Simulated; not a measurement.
# Structure relaxation of Re3Bi

Computed with DFT PBE, scalar-relativistic, plane waves, PAW. Cutoff 420 eV, Γ-centred k mesh, Gaussian smearing, no spin polarisation in the final step.

Re3Bi was placed on the BiF3 (D0_3) structure type (Fm-3m, No. 225), with Re in place of F, at a guessed volume.

```xyz
4
Lattice="0.0000 3.4809 3.4809 3.4809 0.0000 3.4809 3.4809 3.4809 0.0000" Properties=species:S:1:pos:R:3 pbc="T T T"
Re    3.4809    3.4809    3.4809
Re    1.7404    1.7404    1.7404
Re    5.2213    5.2213    5.2213
Bi    0.0000    0.0000    0.0000
```

Cell and atoms relax at zero pressure; the relaxation can't lower the symmetry of the start. After a coarse first stage the cell is made exact in the group found at 0.06 Å.

Energies over the elements count from the elements' standard structures at the same level, with no empirical corrections.

Problem. Describe the relaxed structure.

Solution. It keeps Fm-3m (No. 225). The result has the BiF3 (D0_3) structure. Conventional cell: a = 6.501 Å. Around Re on Wyckoff site b (1 atom of the primitive cell) lie 8 Re at 2.82 Å and 6 Bi at 3.25 Å; Re on Wyckoff site c (2 atoms of the primitive cell) is coordinated by 4 Bi at 2.82 Å, 4 Re at 2.82 Å and 6 Re at 3.25 Å; around Bi lie 8 Re at 2.82 Å and 6 Re at 3.25 Å.

Space group Fm-3m (No. 225). a = 6.501 Å, b = 6.501 Å, c = 6.501 Å, α = 90.00°, β = 90.00°, γ = 90.00°
| atom | site | symmetry | x | y | z |
| --- | --- | --- | --- | --- | --- |
| Re | 4b | m-3m | 0.5000 | 0.0000 | 0.0000 |
| Re | 8c | -43m | 0.2500 | 0.7500 | 0.7500 |
| Bi | 4a | m-3m | 0.0000 | 0.0000 | 0.0000 |

Problem. What are its volume, energy, density and gap?

Solution. The volume per atom is 17.17 Å³, the density is 18.55 g/cm³ and the energy over the elements is 1.01 eV/atom. The gap on the 12×12×12 mesh is 0 eV (a metal).

The final run used a 12×12×12 mesh on its 4-atom cell and 0.10 eV smearing. For metals, differences of a few meV/atom aren't resolved. Spin–orbit coupling is left out. A later test with randomly moved atoms came back to it. The steps took of the order of 40 core-seconds in all.

Cost: 5 runs of about 14 core-minutes in all, on Arm Neoverse V2 (shared hosts).